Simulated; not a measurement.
**HfH2 single point**

Input file of the program:

```yaml
crystal:
  lattice:
    - [-1.83266, 1.83266, 2.316857]
    - [1.83266, -1.83266, 2.316857]
    - [1.83266, 1.83266, -2.316857]
  atoms:
    - { symbol: Hf, position: [0.0, 0.0, 0.0] }
    - { symbol: H, position: [0.75, 0.25, 0.5] }
    - { symbol: H, position: [0.25, 0.75, 0.5] }
  symmetry: { tolerance: 0.0003 }
kpoints:
  mp_grid: { grid: [10, 10, 10], shift: [0, 0, 0] }
  band_path:
    path:
      - [0.0, 0.0, 0.0]
      - [0.0, 0.0, 0.5]
      - [0.25, 0.25, 0.25]
      - [0.0, 0.5, 0.0]
      - [0.0, 0.0, 0.0]
      - [0.5, 0.5, -0.5]
      - [0.40642471, 0.59357529, -0.40642471]
      - [-0.40642471, 0.40642471, 0.40642471]
      - [0.0, 0.0, 0.0]
      - [0.0, 0.0, 0.5]
      - [-0.31284942, 0.31284942, 0.5]
    npoints: 6
magnetization:
  spin_polarized: false
scf:
  occupations: { method: gaussian, width: 0.03 }
  lower_state_search: "off"
  max_iter: 200
hamiltonian:
  pseudopotentials: { kind: paw }
  xc: pbe
basis:
  ecutwfc: 420
  fft_grid_basis: typed
output:
  forces: true
  stress: true
  eigenvalues: true
  bader: true
  populations: true
  elf: true
  write_potential: true
  volumetric_format: npy
  dos:
    e_range: [-12, 8]
    de: 0.05
    projected: { site_lists: { H: [H], Hf: [Hf] } }
checkpoint:
  read: saved_state
```

The run starts from an earlier solution of this cell. 

Output (shortened):

```
SCF iter   1: F=—  Δρ=8.91e-4  dr2=2.31e-4
SCF iter   2: F=—  Δρ=3.34e-4  dr2=1.79e-5
SCF iter   3: F=—  Δρ=1.56e-4  dr2=4.05e-6
SCF iter   4: F=—  Δρ=5.46e-5  dr2=3.79e-7
SCF iter   5: F=-15754.2156 eV  Δρ=5.66e-6  dr2=6.92e-9
Free energy (F): -15754.2156 eV
Harris-Foulkes:  -15754.2156 eV  (|F-HF|=1.51e-10)
Internal energy: -15754.2154 eV  (E = F + TS)
E sigma→0 (E₀):  -15754.2155 eV
Entropy (-TS):   -0.0002 eV (-0.081 meV/atom)
Fermi energy:    15.2829 eV
--- Per-component energies (eV) ---
  E_band       = -96.7322
  E_kinetic    = 444.7100
  E_local      = -5775.5591  (includes V_loc(G=0)·N_el)
  E_nonlocal   = -1242.8739
  E_hartree    = 2667.8745
  E_xc         = -315.8390
  E_vxc        = -286.8480  (∫ρ·V_xc dr)
  E_paw        = -6925.8517  (= ΣΔE_a)
  E_vpaw       = 1428.0853  (= ΣTr[D̂ρ^β])
  E_aug_tail   = -0.0023  (compensation charges beyond the density's cutoff)
  E_ewald      = -4606.6740
  E_smearing   = -0.0002  (= −TS)
--- Stress (GPa, compression-positive) ---
      -17.8995       0.0000       0.0000
        0.0000     -17.8995       0.0000
        0.0000       0.0000     -17.3879
  P = ⅓ Tr σ = -17.7289 GPa (-177.289 kbar)
--- Löwdin populations: 3 sites ---
  site symbol       q [e]
     0     Hf     25.6118
     1      H      1.1636
     2      H      1.1636
  spilling = 0.0022 (of n_electrons = 28.0000)
--- Bader charges: 3 sites ---
  site symbol  charge [e]  shift [e]
     0     Hf      1.5563     0.0004
     1      H     -0.7781     0.0002
     2      H     -0.7782     0.0002
```

Origin: a known structure type with other elements, at an estimated volume, so it need not be a known compound. Caveats: atoms or cell far from equilibrium.

The run behind this (3 atoms in its input) needed 16 s of wall time on one thread (processor not recorded). The program was a development build.
